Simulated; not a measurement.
**Two states of SnRh₂F₅**

```yaml
crystal:
  lattice:
    - [-0.01102, 3.86287, 3.86083]
    - [3.93192, -0.02656, 3.87636]
    - [3.91184, 3.85833, -0.00648]
  atoms:
    - { symbol: Sn, position: [0.99440, 0.01273, 0.97724] }
    - { symbol: Rh, position: [0.27078, 0.23813, 0.25543] }
    - { symbol: Rh, position: [0.74823, 0.77476, 0.73515] }
    - { symbol: F, position: [0.74296, 0.23068, 0.24701] }
    - { symbol: F, position: [0.23455, 0.78632, 0.24225] }
    - { symbol: F, position: [0.22483, 0.76989, 0.77205] }
    - { symbol: F, position: [0.74968, 0.26851, 0.73283] }
    - { symbol: F, position: [0.75881, 0.76329, 0.25326] }
```

Method: PBE; PAW, plane waves to 420 eV, 4×4×4 (shifted by 0, 0.5, 0 steps) mesh, cold occupations (width 0.0237 eV), atoms fixed.

State A: Rh2 up, Rh3 down (collinear spin). State B: Rh2 up, Rh3 up (collinear spin).

Compare the two self-consistent states.

State B is lower by 6.4 meV an atom at zero smearing. So small a gap isn't resolved on this mesh where a state is a metal.

| state | free energy (meV/atom) | largest moment in a small sphere (μB) | net moment (μB/cell) | gap on mesh (eV) | pressure (GPa) | largest force (eV/Å) |
| --- | --- | --- | --- | --- | --- | --- |
| A | 6.4 | 1.57 | 0.06 | metal | 15.8 | 7.23 |
| B | 0.0 | 1.56 | 3.44 | metal | 15.7 | 7.33 |

Origin: a cell with a point defect, so it need not be a known compound. Caveats: the k mesh is coarse if the cell is a metal; atoms or cell far from equilibrium.

Timing: of two timed runs behind this (inputs of 8 atoms), the shorter took 42 s of wall time and the longer 72 s, on one thread (processor not recorded). The program was a development build.
